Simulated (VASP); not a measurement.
**A VASP 6.6.1 single-point calculation on HgS**

INCAR

```
NELM = 98
LCHARG = .FALSE.
LASPH = .TRUE.
PREC = Accurate
IBRION = -1
NBANDS = 10
LWAVE = .FALSE.
ISIF = 2
GGA = PE
ENCUT = 520
LREAL = .FALSE.
EDIFF = 1E-7
ISMEAR = -5
SIGMA = 0.05
NSW = 0
```

KPOINTS

```
KPOINTS created by Atomic Simulation Environment
0
Gamma
4 4 4
0 0 0
```

POSCAR

```
Hg S
 1.0000000000000000
    -0.0000000000000000    2.9651863022279592    2.9651863022279592
     2.9651863022279592    0.0000000000000000    2.9651863022279592
     2.9651863022279592    2.9651863022279592    0.0000000000000000
 Hg  S
   1   1
Cartesian
  0.0000000000000000 -0.0000000000000000  0.0000000000000000
  1.4825931511139794  1.4825931511139794  1.4825931511139794
```

The recommended PBE PAW datasets give the neutral cell 18 valence electrons.

Command

```
mpirun -np 1 vasp_std
```

How does this run end, and what does it give?

It converged. Results: gap between bands v and c on the k mesh 0.00 eV; least direct gap on the k mesh 0.00 eV; pressure 2.2 GPa. Band v is the last that the valence electrons fill when counted band by band, and c is the next.

OSZICAR

```
N       E                     dE             d eps       ncg     rms          rms(c)
DAV:   1     0.124143584993E+03    0.12414E+03   -0.87446E+03   160   0.161E+03
DAV:   2     0.213069424983E+01   -0.12201E+03   -0.11796E+03   180   0.346E+02
DAV:   3    -0.485418666852E+01   -0.69849E+01   -0.69495E+01   174   0.867E+01
DAV:   4    -0.495239341187E+01   -0.98207E-01   -0.98157E-01   172   0.104E+01
DAV:   5    -0.495426282099E+01   -0.18694E-02   -0.18691E-02   176   0.145E+00    0.973E+00
DAV:   6    -0.450250352974E+01    0.45176E+00   -0.14080E+00   240   0.195E+01    0.751E+00
DAV:   7    -0.449659507743E+01    0.59085E-02   -0.23163E-01   164   0.467E+00    0.357E+00
DAV:   8    -0.449474971905E+01    0.18454E-02   -0.29112E-02   170   0.304E+00    0.327E-01
DAV:   9    -0.449422287793E+01    0.52684E-03   -0.51816E-03   174   0.142E+00    0.131E-01
DAV:  10    -0.449425680997E+01   -0.33932E-04   -0.36719E-04   174   0.294E-01    0.822E-02
DAV:  11    -0.449426153666E+01   -0.47267E-05   -0.23278E-05   170   0.496E-02    0.793E-02
DAV:  12    -0.449427291756E+01   -0.11381E-04   -0.20384E-05   166   0.331E-02    0.332E-02
DAV:  13    -0.449427808910E+01   -0.51715E-05   -0.23436E-05   174   0.563E-02    0.262E-02
DAV:  14    -0.449427806388E+01    0.25226E-07   -0.15640E-06   174   0.134E-02    0.188E-02
DAV:  15    -0.449427751595E+01    0.54793E-06   -0.21968E-06   170   0.990E-03    0.774E-03
DAV:  16    -0.449427750874E+01    0.72064E-08   -0.92774E-08    90   0.348E-03
   1 F= -.44942775E+01 E0= -.44942775E+01  d E =0.000000E+00
```

These settings aren't sound, so the numbers aren't properties of the crystal.

On sound settings PBE gives a gap of 0.00 eV on its mesh and a pressure of 1.9 GPa for the intended cell.

Time and hardware: the VASP run behind this (2 atoms in its input) needed 4.3 s on one MPI rank of Intel Xeon 6975P-C. The host was shared, so the time is rough.
